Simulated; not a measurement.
These are results of DFT PBE, scalar-relativistic, plane waves, PAW, and for the lanthanide a 4f-in-core norm-conserving potential, in the program, not measurements. Settings: cutoff 690 eV, Γ-centred meshes spaced at most about 0.3 Å⁻¹, and about 0.25 Å⁻¹ or finer for metals (2π included), Gaussian smearing. No spin polarisation.

Temperature and zero-point effects are left out.

Question: Which of these relaxed structures of Tm₃BF is the lowest in energy?
1.

```
CELL_PARAMETERS angstrom
4.93196 0.00000 0.00000
0.00000 4.93196 0.00000
0.00000 0.00000 4.93196
ATOMIC_POSITIONS crystal
Tm 0.00000 0.50000 0.50000
Tm 0.50000 0.00000 0.50000
Tm 0.50000 0.50000 0.00000
B 0.50000 0.50000 0.50000
F 0.00000 0.00000 0.00000
```

2.

```
CELL_PARAMETERS angstrom
4.54657 0.00000 0.00000
0.00000 4.54657 0.00000
0.00000 0.00000 4.54657
ATOMIC_POSITIONS crystal
Tm 0.50000 0.00000 0.00000
Tm 0.00000 0.50000 0.00000
Tm 0.00000 0.00000 0.50000
B 0.50000 0.50000 0.50000
F 0.00000 0.00000 0.00000
```

Answer: 1. The other, cell 2, lies 40 meV/atom higher. Forms: cell 1 antiperovskite type, Pm-3m; cell 2 antiperovskite type, Pm-3m. Counting B or Tm atoms around F (for each partner element, those within 1.25 times its shortest distance or 1.15 times the sum of covalent radii, where it is the nearest in units of that sum or under 1.3; the shortest distance is added where it exceeds 1.18 times the sum of covalent radii): cell 1 has F 12 from 3.5 Å; cell 2 has F 6. Both come from invented guesses. The lowest form computed isn't among them: it has space group P4/mmm (No. 123), 24.4 Å³/atom and lies 0.53 eV/atom below the best shown.

Cells relaxed within their symmetry can be saddle points. Some candidate types were left out of the draw beforehand, so a known form may be missing.

The lanthanide is trivalent by construction, without f bands, f moments or other valences.
